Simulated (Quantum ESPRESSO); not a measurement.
# NbW (Fm-3m) in Quantum ESPRESSO: equation of state, part 2 of 2

Quantum ESPRESSO 7.5. The steps go on from the part before.

**3. Single point, PBE, 18.34 Å³/atom**

pw.in

```
&CONTROL
  calculation = 'scf'
  prefix = 'pwscf'
  outdir = './tmp'
  pseudo_dir = './pseudo'
  tprnfor = .true.
  tstress = .true.
  disk_io = 'nowf'
/
&SYSTEM
  ibrav = 0
  nat = 2
  ntyp = 2
  ecutwfc = 55
  ecutrho = 440
  nbnd = 21
  occupations = 'smearing'
  smearing = 'fd'
  degauss = 0.00367493
/
&ELECTRONS
  conv_thr = 4d-10
  electron_maxstep = 120
  mixing_beta = 0.5
/
ATOMIC_SPECIES
Nb    92.9064 Nb.pbe-spn-kjpaw_psl.0.3.0.UPF
W    183.8400 W_pbe_v1.2.uspp.F.UPF
CELL_PARAMETERS angstrom
   0.0000000000    2.6371536775    2.6371536775
   2.6371536775    0.0000000000    2.6371536775
   2.6371536775    2.6371536775    0.0000000000
ATOMIC_POSITIONS crystal
Nb     0.0000000000    0.0000000000    0.0000000000
W      0.5000000000    0.5000000000    0.5000000000
K_POINTS automatic
9 9 9 0 0 0
```

Potentials or basis: SSSP 1.3 efficiency PBE.

Launch:

```console
$ OMP_NUM_THREADS=1 pw.x -in pw.in > pw.out
```

Wall time 42 s (1 thread of Arm Neoverse V1, shared host); peak memory 0.31 GiB.

Results (log left out):

- Free energy: -6710.7799 eV
- Pressure: 9.0 GPa
- Band gap on the k mesh: none (metal or under the smearing width)

**4. Single point, PBE, 18.72 Å³/atom**

Changes to pw.in since step 3:

```diff
@@ -29,5 +29,5 @@
 CELL_PARAMETERS angstrom
-   0.0000000000    2.6371536775    2.6371536775
-   2.6371536775    0.0000000000    2.6371536775
-   2.6371536775    2.6371536775    0.0000000000
+   0.0000000000    2.6553415190    2.6553415190
+   2.6553415190    0.0000000000    2.6553415190
+   2.6553415190    2.6553415190    0.0000000000
 ATOMIC_POSITIONS crystal
```

Potentials or basis: SSSP 1.3 efficiency PBE.

Launch:

```console
$ OMP_NUM_THREADS=1 pw.x -in pw.in > pw.out
```

pw.out:

```text
This program is part of the open-source Quantum ESPRESSO suite
     for quantum simulation of materials; please cite
         "P. Giannozzi et al., J. Phys.:Condens. Matter 21 395502 (2009);
         "P. Giannozzi et al., J. Phys.:Condens. Matter 29 465901 (2017);
         "P. Giannozzi et al., J. Chem. Phys. 152 154105 (2020);
     in publications or presentations arising from this work. More details at

     file Nb.pbe-spn-kjpaw_psl.0.3.0.UPF: wavefunction(s)  4S 4P renormalized
     Message from routine setup:
     using ibrav=0 with symmetry is DISCOURAGED, use correct ibrav instead

     G-vector sticks info
     --------------------
     sticks:   dense  smooth     PW     G-vecs:    dense   smooth      PW
     Sum        1519     757    241                39237    13851    2421

     Using Slab Decomposition

     bravais-lattice index     =            0
     lattice parameter (alat)  =       7.0963  a.u.
     unit-cell volume          =     252.6898 (a.u.)^3
     number of atoms/cell      =            2
[... 414 lines left out ...]
    14.3809  14.6798  15.2290  15.6684  17.3820  18.6942  19.1339  19.8892
    20.9884  21.5056  21.7452  22.6738  27.1078

     the Fermi energy is    17.8332 ev

!    total energy              =    -493.23569858 Ry
     estimated scf accuracy    <          6.8E-11 Ry
     smearing contrib. (-TS)   =      -0.00062440 Ry
     internal energy E=F+TS    =    -493.23507418 Ry

     The total energy is F=E-TS. E is the sum of the following terms:
     one-electron contribution =     -45.47023442 Ry
     hartree contribution      =      37.15377159 Ry
     xc contribution           =     -70.15122084 Ry
     ewald contribution        =    -206.27658289 Ry
     one-center paw contrib.   =    -208.49080762 Ry

     convergence has been achieved in  10 iterations

     negative rho (up, down):  6.497E-02 0.000E+00

     Forces acting on atoms (cartesian axes, Ry/au):

     atom    1 type  1   force =     0.00000000   -0.00000000    0.00000000
     atom    2 type  2   force =    -0.00000000   -0.00000000    0.00000000

     Total force =     0.000000     Total SCF correction =     0.000000

     Computing stress (Cartesian axis) and pressure

     negative rho (up, down):  6.497E-02 0.000E+00
          total   stress  (Ry/bohr**3)                   (kbar)     P=       48.63
   0.00033061   0.00000000   0.00000000           48.63        0.00        0.00
   0.00000000   0.00033061   0.00000000            0.00       48.63        0.00
   0.00000000   0.00000000   0.00033061            0.00        0.00       48.63

=------------------------------------------------------------------------------=
   JOB DONE.
=------------------------------------------------------------------------------=
```

It took 42 s on 1 thread of Arm Neoverse V1, shared host; peak memory 0.32 GiB.

Results:

| Property | Result |
| --- | --- |
| Free energy | -6710.8136 eV |
| Pressure | 4.9 GPa |
| Band gap on the k mesh | none (metal or under the smearing width) |

**5. Single point, PBE, 19.10 Å³/atom**

Changes to pw.in since step 4:

```diff
@@ -29,5 +29,5 @@
 CELL_PARAMETERS angstrom
-   0.0000000000    2.6553415190    2.6553415190
-   2.6553415190    0.0000000000    2.6553415190
-   2.6553415190    2.6553415190    0.0000000000
+   0.0000000000    2.6732835600    2.6732835600
+   2.6732835600    0.0000000000    2.6732835600
+   2.6732835600    2.6732835600    0.0000000000
 ATOMIC_POSITIONS crystal
```

Launch:

```console
$ OMP_NUM_THREADS=1 pw.x -in pw.in > pw.out
```

Wall time 43 s (1 thread of Arm Neoverse V1, shared host); peak memory 0.32 GiB.

The run converged. Its results:

- Free energy: -6710.8285 eV
- Pressure: 1.2 GPa
- Band gap on the k mesh: none (metal or under the smearing width)

**6. Single point, PBE, 19.49 Å³/atom**

Changes to pw.in since step 5:

```diff
@@ -29,5 +29,5 @@
 CELL_PARAMETERS angstrom
-   0.0000000000    2.6732835600    2.6732835600
-   2.6732835600    0.0000000000    2.6732835600
-   2.6732835600    2.6732835600    0.0000000000
+   0.0000000000    2.6909879406    2.6909879406
+   2.6909879406    0.0000000000    2.6909879406
+   2.6909879406    2.6909879406    0.0000000000
 ATOMIC_POSITIONS crystal
```

Potentials or basis: SSSP 1.3 efficiency PBE.

Launch:

```console
$ OMP_NUM_THREADS=1 pw.x -in pw.in > pw.out
```

It took 43 s on 1 thread of Arm Neoverse V1, shared host; peak memory 0.33 GiB.

It converged, with:

* Free energy: -6710.8267 eV
* Pressure: -2.2 GPa
* Band gap on the k mesh: none (metal or under the smearing width)

**7. Single point, PBE, 19.87 Å³/atom**

Changes to pw.in since step 6:

```diff
@@ -29,5 +29,5 @@
 CELL_PARAMETERS angstrom
-   0.0000000000    2.6909879406    2.6909879406
-   2.6909879406    0.0000000000    2.6909879406
-   2.6909879406    2.6909879406    0.0000000000
+   0.0000000000    2.7084623779    2.7084623779
+   2.7084623779    0.0000000000    2.7084623779
+   2.7084623779    2.7084623779    0.0000000000
 ATOMIC_POSITIONS crystal
```

Launch:

```console
$ OMP_NUM_THREADS=1 pw.x -in pw.in > pw.out
```

It took 43 s on 1 thread of Arm Neoverse V1, shared host; peak memory 0.34 GiB.

The run converged. Its results:

| Quantity | Value |
| --- | --- |
| Free energy | -6710.8096 eV |
| Pressure | -5.2 GPa |
| Band gap on the k mesh | none (metal or under the smearing width) |

**8. Single point, PBE, 20.25 Å³/atom**

Changes to pw.in since step 7:

```diff
@@ -29,5 +29,5 @@
 CELL_PARAMETERS angstrom
-   0.0000000000    2.7084623779    2.7084623779
-   2.7084623779    0.0000000000    2.7084623779
-   2.7084623779    2.7084623779    0.0000000000
+   0.0000000000    2.7257141957    2.7257141957
+   2.7257141957    0.0000000000    2.7257141957
+   2.7257141957    2.7257141957    0.0000000000
 ATOMIC_POSITIONS crystal
```

Launch:

```console
$ OMP_NUM_THREADS=1 pw.x -in pw.in > pw.out
```

Wall time 44 s (1 thread of Arm Neoverse V1, shared host); peak memory 0.34 GiB.

It converged, with:

```
Free energy            : -6710.7788 eV
Pressure               : -7.9 GPa
Band gap on the k mesh : none (metal or under the smearing width)
```

**9. Equation of state, PBE**

Potentials or basis: SSSP 1.3 efficiency PBE.

No new run: the results of the series are fitted here.

What came out:

```
Equilibrium volume                      : 19.25 Å³/atom
Bulk modulus                            : 171 GPa
Pressure derivative of the bulk modulus : 4.1
```

Energy against volume, from the lowest point:
```csv
volume (Å³/atom),energy (meV/atom)
17.958,51.47
18.340,24.32
18.722,7.48
19.104,0.00
19.487,0.92
19.869,9.45
20.251,24.85
```

The run has no spin-orbit coupling, so splittings on W are missing.
